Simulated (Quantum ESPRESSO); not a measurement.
Here is a Quantum ESPRESSO 7.5 calculation.

pw.in

```
&CONTROL
  calculation = 'scf'
  prefix = 'pwscf'
  outdir = './tmp'
  pseudo_dir = './pseudo'
  tprnfor = .true.
  disk_io = 'nowf'
/
&SYSTEM
  ibrav = 0
  nat = 3
  ntyp = 2
  ecutwfc = 45
  ecutrho = 360
  nbnd = 23
  occupations = 'smearing'
  smearing = 'gaussian'
  degauss = 0.00367493
  nspin = 2
  starting_magnetization(1) = 0.1667
  starting_magnetization(2) = 0
  nosym = .true.
/
&ELECTRONS
  conv_thr = 7.5d-07
  electron_maxstep = 100
  mixing_beta = 0.3
  mixing_ndim = 12
  startingpot = 'file'
  mixing_fixed_ns = 5
/
ATOMIC_SPECIES
Ti    47.8670 ti_pbe_v1.4.uspp.F.UPF
Cl    35.4500 cl_pbe_v1.4.uspp.F.UPF
CELL_PARAMETERS angstrom
   0.0000000000    3.1996761100    3.1996761100
   3.1996761100    0.0000000000    3.1996761100
   3.1996761100    3.1996761100    0.0000000000
ATOMIC_POSITIONS crystal
Ti     0.0000000000    0.0000000000    0.0000000000
Cl     0.2500000000    0.2500000000    0.2500000000
Cl     0.7500000000    0.7500000000    0.7500000000
K_POINTS automatic
3 3 3 0 0 0
HUBBARD {atomic}
U Ti-3d 6.0
```

File start.in:

```
&CONTROL
  calculation = 'scf'
  prefix = 'pwscf'
  outdir = './tmp'
  pseudo_dir = './pseudo'
  disk_io = 'nowf'
/
&SYSTEM
  ibrav = 0
  nat = 3
  ntyp = 2
  ecutwfc = 45
  ecutrho = 360
  nbnd = 23
  occupations = 'smearing'
  smearing = 'gaussian'
  degauss = 0.00367493
  nspin = 2
  starting_magnetization(1) = 0.1667
  starting_magnetization(2) = 0
  nosym = .true.
/
&ELECTRONS
  conv_thr = 7.5d-07
  electron_maxstep = 1
  mixing_beta = 0.3
  mixing_ndim = 12
  scf_must_converge = .false.
/
ATOMIC_SPECIES
Ti    47.8670 ti_pbe_v1.4.uspp.F.UPF
Cl    35.4500 cl_pbe_v1.4.uspp.F.UPF
CELL_PARAMETERS angstrom
   0.0000000000    3.1996761100    3.1996761100
   3.1996761100    0.0000000000    3.1996761100
   3.1996761100    3.1996761100    0.0000000000
ATOMIC_POSITIONS crystal
Ti     0.0000000000    0.0000000000    0.0000000000
Cl     0.2500000000    0.2500000000    0.2500000000
Cl     0.7500000000    0.7500000000    0.7500000000
K_POINTS automatic
3 3 3 0 0 0
HUBBARD {atomic}
U Ti-3d 6.0
```

File occup.txt:

```
 0.4146  0.1552  0.1777  0.4186  0.1085
 0.1552  0.2203  0.0603  0.1943 -0.3260
 0.1777  0.0603  0.0764  0.1780  0.0606
 0.4186  0.1943  0.1780  0.4314  0.0247
 0.1085 -0.3260  0.0606  0.0247  0.8573
 0.0000  0.0000  0.0000  0.0000  0.0000
 0.0000  0.0000  0.0000  0.0000  0.0000
 0.0000  0.0000  0.0000  0.0000  0.0000
 0.0000  0.0000  0.0000  0.0000  0.0000
 0.0000  0.0000  0.0000  0.0000  0.0000
 0.0000  0.0000  0.0000  0.0000  0.0000
 0.0000  0.0000  0.0000  0.0000  0.0000
 0.0000  0.0000  0.0000  0.0000  0.0000
 0.0000  0.0000  0.0000  0.0000  0.0000
 0.0000  0.0000  0.0000  0.0000  0.0000
 0.0000  0.0000  0.0000  0.0000  0.0000
 0.0000  0.0000  0.0000  0.0000  0.0000
 0.0000  0.0000  0.0000  0.0000  0.0000
 0.0000  0.0000  0.0000  0.0000  0.0000
 0.0000  0.0000  0.0000  0.0000  0.0000
 0.0000  0.0000  0.0000  0.0000  0.0000
 0.0000  0.0000  0.0000  0.0000  0.0000
 0.0000  0.0000  0.0000  0.0000  0.0000
 0.0000  0.0000  0.0000  0.0000  0.0000
 0.0000  0.0000  0.0000  0.0000  0.0000
 0.0000  0.0000  0.0000  0.0000  0.0000
 0.0000  0.0000  0.0000  0.0000  0.0000
 0.0000  0.0000  0.0000  0.0000  0.0000
 0.0000  0.0000  0.0000  0.0000  0.0000
 0.0000  0.0000  0.0000  0.0000  0.0000
```

Potentials or basis: GBRV 1.5 PBE.

Run with:

```console
$ OMP_NUM_THREADS=1 pw.x -in start.in > start.out
$ cp occup.txt tmp/pwscf.save/occup.txt
$ OMP_NUM_THREADS=1 pw.x -in pw.in > pw.out
```

Q: What does it give for the absolute moment?

A: 2.03 μB per cell.

Q: Predict the site moments.

A: Ti +1.73; Cl +0.01 μB.

Eigenvalues of the final occupation matrices:
| site | spin | trace | eigenvalues |
| --- | --- | --- | --- |
| Ti 1 3d | 1 | 2.16 | 0.02 0.08 0.10 0.98 0.99 |
| Ti 1 3d | 2 | 0.25 | 0.01 0.02 0.07 0.08 0.08 |

Caveat: the k mesh is coarse (spacing up to 0.57 Å⁻¹), so the values aren't converged; an odd mesh through Γ misses points on the zone boundary, where band edges often lie. The state reached can hang on the start; a lower one may exist.

Timing: the PBE+U single point behind this (3 atoms in its input) needed 6.7 min (wall time) on one thread of Intel Xeon Platinum 8259CL (Skylake/Cascade Lake). The host was shared, so the time is rough.
